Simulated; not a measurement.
# AgSbSe2: a single-point run

Aim: a sound single-point run of AgSbSe2. The structure is shown as the input types it. The cell is built on a prototype (ordering on rocksalt) and needn't be the phase found in nature.

Program: an electronic-structure code. Level of theory: density functional or hybrid calculation with the settings of its input, plane waves (as first typed). These are calculated values, not measurements.

2 further runs of the same task are left out: 2 that didn't finish.

## Step 1: The starting structure

It takes space group R-3m (No. 166, trigonal). Conventional cell: a = 4.104 Å, b = 4.104 Å, c = 19.639 Å, α = 90.00°, β = 90.00°, γ = 120.00°. Ag (site symmetry -3m) is surrounded by 6 Se at 2.86 Å. Sb (site symmetry -3m) has 6 Se at 2.90 Å as nearest neighbours. Se (site symmetry 3m) has 3 Ag at 2.86 Å and 3 Sb at 2.90 Å as nearest neighbours.

Coordinates:

```
CELL_PARAMETERS angstrom
2.05188 1.18465 6.54639
-2.05188 1.18465 6.54639
0.00000 -2.36930 6.54639
ATOMIC_POSITIONS crystal
Ag 0.00000 0.00000 0.00000
Sb 0.50000 0.50000 0.50000
Se 0.25174 0.25174 0.25174
Se 0.74826 0.74826 0.74826
```

## Step 2: Input and run

File input.yaml:

```yaml
crystal:
  lattice:
    - [2.0518757431, 1.1846510126, 6.546389295]
    - [-2.0518757431, 1.1846510126, 6.546389295]
    - [0.0, -2.3693020253, 6.546389295]
  atoms:
    - { symbol: Ag, position: [1.0, 0.0, 0.0] }
    - { symbol: Sb, position: [0.5, 0.5, 0.5] }
    - { symbol: Se, position: [0.2517421512, 0.2517421512, 0.2517421512] }
    - { symbol: Se, position: [0.7482578488, 0.7482578488, 0.7482578488] }
kpoints:
  mp_grid: { grid: [4, 4, 4] }
hamiltonian:
  xc: hse06
scf:
  occupations: { method: fermi_dirac, width: 0.02 }
  n_extra_bands: 5
  max_iter: 69
output:
  forces: true
  stress: true
  eigenvalues: true
basis:
  ecutwfc: 80
```

Command:

```bash
dft run input.yaml --threads 4 --pin off --max-ram 3686MiB --backend cpu --events-out ev --progress --plain --runs-dir out
```

Q: Will this input give a usable result? If not, why, and what should change?

The run converged and reported no error, with warnings (cutoff below recommended, filled band counts differ across k points, stress exchange threshold loose). It gives a pressure of 87 GPa and a largest force of 11.3 eV/Å, which is large; a structure far from rest gives such values too, whatever the setting.

In the input, basis.ecutwfc is 80. The basis cutoff is far too low: the plane waves can't represent the orbitals near the cores. The potentials' recommended cutoff is 420 eV.

The test: delete basis.ecutwfc (the default then holds).

Run times: of two timed runs behind this (inputs of 4 atoms), the shorter took 7.8 s of wall time and the longer 35 s, on 4 threads (processor not recorded). Of these: HSE06 single point, 35 s. The program was a development build.
